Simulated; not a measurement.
# N and O on the sites of rock salt: ordering energies of La₃NO₂

Theory: DFT PBE, scalar-relativistic, plane waves, PAW. All cells share a 420 eV cutoff and Γ-centred k meshes spaced about 0.3 Å⁻¹ or finer (0.25 for metals, 2π included). No spin polarisation.

Temperature and zero-point effects are left out. Each row is a relaxed arrangement of N and O on shared sites of the rock salt type. The column n gives the unlike atoms among the 12 nearest shared sites, averaged over those sites; energies count from the lowest row.

```
row       space group    source  atoms  n (of 12)  V (Å³/atom)  gap on mesh (eV)  ΔE (meV/atom)
  1   P-3m1 (No. 164)  invented      6       4.00        17.68                 0            8.2
  2  I4/mmm (No. 139)  invented      6       5.33        17.68                 0              ?
  3     Immm (No. 71)  invented      6       6.67        17.66                 0            0.0
```

The cell of row 2:

Space group I4/mmm (No. 139). a = 3.694 Å, b = 3.694 Å, c = 15.547 Å, α = 90.00°, β = 90.00°, γ = 90.00°
| atom | site | symmetry | x | y | z |
| --- | --- | --- | --- | --- | --- |
| La | 4e | 4mm | 0.5000 | 0.5000 | 0.3354 |
| La | 2b | 4/mmm | 0.5000 | 0.5000 | 0.0000 |
| N | 2a | 4/mmm | 0.0000 | 0.0000 | 0.0000 |
| O | 4e | 4mm | 0.5000 | 0.5000 | 0.1659 |

Task: Take rows 1 and 3 to fix a model with nearest pairs alone, and estimate the missing value.

Result: The slope is (0.0 − 8.2)/(6.67 − 4.00) = -3.07 meV/atom for each unlike neighbour. At n = 5.33 that gives 8.2 + (-3.07) × (5.33 − 4.00) = 4.1 meV/atom. The computed value is 19.8 meV/atom, so the model is off by -15.7. Nearest pairs aren't enough here: farther pairs and the strain of relaxing around atoms of unlike size count too.

The k mesh leaves some 4 meV/atom of noise in the energy of each metallic cell. Only small cells were tried; in real samples the shared sites are often disordered. Some candidate types were left out of the draw beforehand, so a known form may be missing.

Wall times, where recorded: PBE cell relaxation (10 runs, 6 atoms), 7.4 to 70 s each on one thread; PBE phonon run, 19 min on 3 threads. They ran on AMD EPYC 9R45 (Zen 5). Launch command of the longest: `dft run input.yaml --threads 3 --pin off --max-ram 7680MiB --backend cpu --events-out ev --progress --plain --runs-dir out`. This isn't a like-for-like benchmark. The hosts were shared with other jobs. The program was a development build.
